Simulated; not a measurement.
Trial structure of ZrTi₂O₆, not yet relaxed:

```cif
data_structure
_symmetry_space_group_name_H-M 'P 1'
_symmetry_Int_Tables_number 1
_cell_length_a 8.0728
_cell_length_b 8.0728
_cell_length_c 8.0728
_cell_angle_alpha 154.158
_cell_angle_beta 154.158
_cell_angle_gamma 36.870
_cell_volume 99.82
loop_
_atom_site_label
_atom_site_type_symbol
_atom_site_fract_x
_atom_site_fract_y
_atom_site_fract_z
_atom_site_occupancy
Zr1 Zr 0.50000 0.50000 0.00000 1
Ti1 Ti 0.83333 0.83333 0.00000 1
Ti2 Ti 0.16667 0.16667 0.00000 1
O1 O 0.75000 0.25000 0.50000 1
O2 O 0.08333 0.58333 0.50000 1
O3 O 0.41667 0.91667 0.50000 1
O4 O 0.58333 0.08333 0.50000 1
O5 O 0.91667 0.41667 0.50000 1
O6 O 0.25000 0.75000 0.50000 1
```

The calculation used DFT PBE, scalar-relativistic, plane waves, PAW. Cutoff 420 eV; k points 6×6×6 on the computed 9-atom cell (Γ-centred); Gaussian smearing, width 0.10 eV; collinear spin from starting moments 0.0 1.0 -1.0 0.0 0.0 0.0 0.0 0.0 0.0 μB.

The zero of energy is the elements' standard structures at the same level (O₂ as a molecule); no fitted shifts are applied.

Question: What does a single point on this coarse mesh give?

Answer: The pressure is -18.7 GPa (the mean over three directions, positive in compression), the largest force is 0.91 eV/Å, and the energy is −2.82 eV/atom against the elements. The shortest distance is 2.21 Å.

Question: How much does it gain on relaxing, and where does it end?

Answer: Relaxing gains about 0.08 eV/atom in 10 ionic steps and ends at −2.910 eV/atom on the finer mesh. The symmetry stays I4/mmm (No. 139). The volume per atom shrinks by 9.8 %, from 11.1 to 10.0 Å³. The shortest distance goes from 2.21 Å (Ti–O and Zr–O) to 2.12 Å (Ti–O). Conventional cell: a = 3.487 Å, c = 14.812 Å. Zr is surrounded by 8 O at 2.17 Å, 4 Zr at 3.49 Å and 8 Ti at 3.51 Å; Ti is surrounded by 8 O at 2.12 Å, 8 Ti at 3.44–3.49 Å and 4 Zr at 3.51 Å; O on a site of symmetry -4m2 has 4 Ti at 2.12 Å and 6 O at 2.40–2.47 Å; 1 more site not described.

The last run used a 12×12×12 mesh for its 9-atom cell and Gaussian smearing of 0.02 eV. The relaxation can't lower the symmetry of the start. A structure relaxed within its symmetry needn't be a true minimum. Another cell of ZrTi2O6 relaxed alike, in P-3m1, lies 19 meV/atom lower, so this cell isn't the stable form at this level.

Wall times with 9 atoms in the input, where recorded: PBE single point, 92 s; PBE cell relaxation (3 runs), 2.3 to 6.8 min each. They ran on one thread of Intel Xeon at 2.5 GHz (Skylake/Cascade Lake). Launch command: `dft run input.yaml --threads 1 --pin off --max-ram 2560MiB --backend cpu --events-out ev --progress --plain --runs-dir out`. This isn't a like-for-like benchmark. The hosts were shared with other jobs. The program was a development build.
